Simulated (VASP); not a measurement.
**VASP 6.6.1 run: MgTe**

INCAR

```
SIGMA = 0.02
NBANDS = 11
EDIFF = 1E-7
ISMEAR = -1
PREC = Accurate
LCHARG = .FALSE.
IBRION = -1
NSW = 0
LWAVE = .FALSE.
LREAL = Auto
GGA = PE
NELM = 77
ENCUT = 520
LASPH = .TRUE.
ISYM = -1
ISIF = 2
```

KPOINTS

```
KPOINTS created by Atomic Simulation Environment
0
Gamma
4 4 4
0 0 0
```

POSCAR

```
Mg Te
 1.0000000000000000
     0.0000000000000000    2.9754042787000001    3.1241744925999999
     2.9754042787000001    0.0000000000000000    3.1241744925999999
     2.9754042787000001    2.9754042787000001    0.0000000000000000
 Mg  Te
   1   1
Cartesian
  0.0000000000000000  0.0000000000000000  0.0000000000000000
  2.9754042787000001  2.9754042787000001  3.1241744925999990
```

The recommended PBE PAW datasets give the neutral cell 8 valence electrons.

Command

```
mpirun -np 1 vasp_std
```

OSZICAR

```
N       E                     dE             d eps       ncg     rms          rms(c)
DAV:   1     0.208770926732E+02    0.20877E+02   -0.30509E+03  1416   0.554E+02
DAV:   2    -0.505841100997E+01   -0.25936E+02   -0.24161E+02  1814   0.840E+01
DAV:   3    -0.640125238625E+01   -0.13428E+01   -0.13405E+01  1740   0.199E+01
DAV:   4    -0.641608338604E+01   -0.14831E-01   -0.14830E-01  1646   0.257E+00
DAV:   5    -0.641636626271E+01   -0.28288E-03   -0.28287E-03  1656   0.335E-01    0.303E+00
DAV:   6    -0.620873128628E+01    0.20763E+00   -0.30087E-01  1550   0.192E+00    0.198E+00
DAV:   7    -0.616118690084E+01    0.47544E-01   -0.22272E-01  1584   0.173E+00    0.879E-01
DAV:   8    -0.616055883192E+01    0.62807E-03   -0.11317E-02  1600   0.520E-01    0.182E-01
DAV:   9    -0.616054028173E+01    0.18550E-04   -0.63075E-04  1613   0.125E-01    0.855E-02
DAV:  10    -0.616053955400E+01    0.72773E-06   -0.62789E-05  1636   0.372E-02    0.162E-02
DAV:  11    -0.616054118139E+01   -0.16274E-05   -0.69443E-06  1633   0.146E-02    0.131E-02
DAV:  12    -0.616054076583E+01    0.41555E-06   -0.17759E-07  1623   0.256E-03    0.773E-03
DAV:  13    -0.616054039808E+01    0.36775E-06   -0.33733E-07  1462   0.219E-03    0.738E-04
DAV:  14    -0.616054038955E+01    0.85374E-08   -0.84077E-09   791   0.561E-04
   1 F= -.61605404E+01 E0= -.61604161E+01  d E =-.248487E-03
```

From OUTCAR

```
k-points           NKPTS =     64   k-points in BZ     NKDIM =     64   number of bands    NBANDS=     11

   NELECT =       8.0000    total number of electrons

   dimension x,y,z NGX =    32 NGY =   32 NGZ =   32
   dimension x,y,z NGXF=    64 NGYF=   64 NGZF=   64

  energy-cutoff  :      520.00
  volume of cell :       55.32
      direct lattice vectors                 reciprocal lattice vectors
     0.000000000  2.975404279  3.124174493    -0.168044391  0.168044391  0.160042277
     2.975404279  0.000000000  3.124174493     0.168044391 -0.168044391  0.160042277
     2.975404279  2.975404279  0.000000000     0.168044391  0.168044391 -0.160042277

 k-points in reciprocal lattice and weights: KPOINTS created by Atomic Simulation Env
   0.00000000  0.00000000  0.00000000       0.016
   0.25000000  0.00000000  0.00000000       0.016
   0.50000000  0.00000000  0.00000000       0.016
  -0.25000000  0.00000000  0.00000000       0.016
   0.00000000  0.25000000  0.00000000       0.016
   0.25000000  0.25000000  0.00000000       0.016
   0.50000000  0.25000000  0.00000000       0.016
  -0.25000000  0.25000000  0.00000000       0.016
   ...

 E-fermi :   4.3303

 k-point     1 :       0.0000    0.0000    0.0000
  band No.  band energies     occupation
      1      -7.0406      2.00000
      2       4.0131      2.00000
      3       4.0131      2.00000
      4       4.2692      1.91035
      5       5.9666      0.00000
      6       9.8716      0.00000
      7      10.2649      0.00000
      8      10.2649      0.00000
      9      11.5007      0.00000
     10      11.8652      0.00000
     11      12.5462      0.00000

 k-point     2 :       0.2500    0.0000    0.0000
  band No.  band energies     occupation
      1      -6.6005      2.00000
      2       1.2605      2.00000
      3       3.8436      2.00000
      4       3.8498      2.00000
      5       7.3894      0.00000
      6       9.1170      0.00000
      7       9.6495      0.00000
      8      10.3612      0.00000
      9      11.4971      0.00000
     10      11.7596      0.00000
     11      11.7633      0.00000

 k-point     3 :       0.5000    0.0000    0.0000
  band No.  band energies     occupation
      1      -6.0150      2.00000
      2      -0.4964      2.00000
      3       3.5595      2.00000
      4       3.7215      2.00000
      5       7.1856      0.00000
      6       8.3847      0.00000
      7       8.6812      0.00000
      8       9.9557      0.00000
      9      14.0090      0.00000
     10      14.9865      0.00000
     11      15.2482      0.00000

 k-point     4 :      -0.2500    0.0000    0.0000
  band No.  band energies     occupation
      1      -6.6005      2.00000
      2       1.2605      2.00000
      3       3.8436      2.00000
      4       3.8498      2.00000
      5       7.3894      0.00000
      6       9.1170      0.00000
      7       9.6495      0.00000
      8      10.3612      0.00000
      9      11.4971      0.00000
     10      11.7596      0.00000
     11      11.7633      0.00000

 k-point     5 :       0.0000    0.2500    0.0000
  band No.  band energies     occupation
      1      -6.6005      2.00000
      2       1.2605      2.00000
      3       3.8436      2.00000
      4       3.8498      2.00000
      5       7.3894      0.00000
      6       9.1170      0.00000
      7       9.6495      0.00000
      8      10.3612      0.00000
      9      11.4971      0.00000
     10      11.7596      0.00000
     11      11.7633      0.00000

 ...

  Total       -0.1033997     -0.1033995     -0.8635488      0.0000004      0.0000001      0.0000001
  in kB       -2.9948344     -2.9948286    -25.0115292      0.0000122      0.0000029      0.0000033
  external PRESSURE =     -10.3337308 kB  Pullay stress =       0.0000000 kB

 POSITION                                       TOTAL-FORCE (eV/Angst)
 -----------------------------------------------------------------------------------
      0.00000      0.00000      0.00000         0.000000      0.000000      0.000000
      2.97540      2.97540      3.12417        -0.000000     -0.000000     -0.000000
 -----------------------------------------------------------------------------------
    total drift:                               -0.000000     -0.000000     -0.000000

  FREE ENERGIE OF THE ION-ELECTRON SYSTEM (eV)
  ---------------------------------------------------
  free  energy   TOTEN  =        -6.1605403895 eV

  energy  without entropy=       -6.1602919028  energy(sigma->0) =       -6.16041615
```

It converged. Results: gap between bands v and c on the k mesh 0.14 eV; least direct gap on the k mesh 1.70 eV; pressure -1.0 GPa. Band v is the last that the valence electrons fill when counted band by band, and c is the next.

These settings aren't sound, so the numbers aren't properties of the crystal.

On sound settings PBE gives a gap of 0.18 eV on its mesh and a pressure of -1.4 GPa for the intended cell.

The run took about 50 s on one core of a shared host (Intel Xeon Platinum 8488C) and held 0.18 GiB at most.
